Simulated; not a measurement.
The cell of Sc₂SiF₂ is invented: species swapped into a database cell of Li2CuO2 (Immm, No. 71), with Sc on the Li sites, Si on the Cu sites and F on the O sites. The dimensions are guesses.

```
Sc Si F
1.0
    -1.60352    2.04880    5.25723
     1.60352   -2.04880    5.25723
     1.60352    2.04880   -5.25723
Sc Si F
2 1 2
Direct
  0.78690 0.28690 0.50000
  0.21310 0.71310 0.50000
  0.50000 0.00000 0.50000
  0.35770 0.35770 0.00000
  0.64230 0.64230 0.00000
```

Method: DFT PBE, scalar-relativistic, plane waves, PAW. Cutoff 420 eV, Gaussian smearing, Γ-centred meshes. Cell and atoms relax first on a coarse mesh, the cell is then made exact in the group found at 0.06 to 0.08 Å, and last on a converged mesh; the steps can't lower the symmetry of their start. No spin polarisation.

A guess keeps its type if space group and coordination stay and the shape of the cell changes little (axis ratios within about 15 %, angles within 6°); the volume may change.

**Question.** Does this structure survive the relaxation?

**Answer.** It doesn't keep its type. The symmetry stays Immm (No. 71). The volume per atom grows by 4.1 %, from 13.8 to 14.4 Å³. The shortest distance goes from 2.18 Å (Sc–F) to 2.22 Å (Sc–F). Counting neighbours within 15 % of an atom's shortest distance, the start has F 6, Sc 4, Si 4 and the end F 8, Sc 4, Si 10. In detail, at the end Sc has 4 F at 2.22–2.29 Å and 4 Si at 2.91 Å; around Si lie 8 Sc at 2.91 Å and 2 Si at 3.30 Å; F is surrounded by 4 Sc at 2.22–2.29 Å and 4 F at 2.45 Å.

```
CELL_PARAMETERS angstrom
-1.64806 1.80474 6.04539
1.64806 -1.80474 6.04539
1.64806 1.80474 -6.04539
ATOMIC_POSITIONS crystal
Sc 0.86961 0.36961 0.50000
Sc 0.13039 0.63039 0.50000
Si 0.50000 0.00000 0.50000
F 0.25294 0.25294 0.00000
F 0.74706 0.74706 0.00000
```

Energies over the elements count from the elements' standard structures at the same level (F₂ as a molecule), with no fitted energy shifts.

**Question.** At what energy does it end?

**Answer.** −2.27 eV/atom. Whether it is stable depends on the other phases of the system, which aren't compared here.

The last run used a 12×12×12 mesh for its 5-atom cell and Gaussian smearing of 0.10 eV. A later test with randomly moved atoms came back to the same energy, though modes that don't fit the test's cell weren't probed.

Wall-clock times with 5 atoms in the input, where recorded: PBE single point (2 runs), 39 s each; PBE cell relaxation (2 runs), 57 s to 3.6 min each. They ran on one thread of Arm Neoverse V2. Launch command: `dft run input.yaml --threads 1 --pin off --max-ram 2560MiB --backend cpu --events-out ev --progress --plain --runs-dir out`. Each time covers all that its run computed. The hosts were shared with other jobs. The program was a development build.
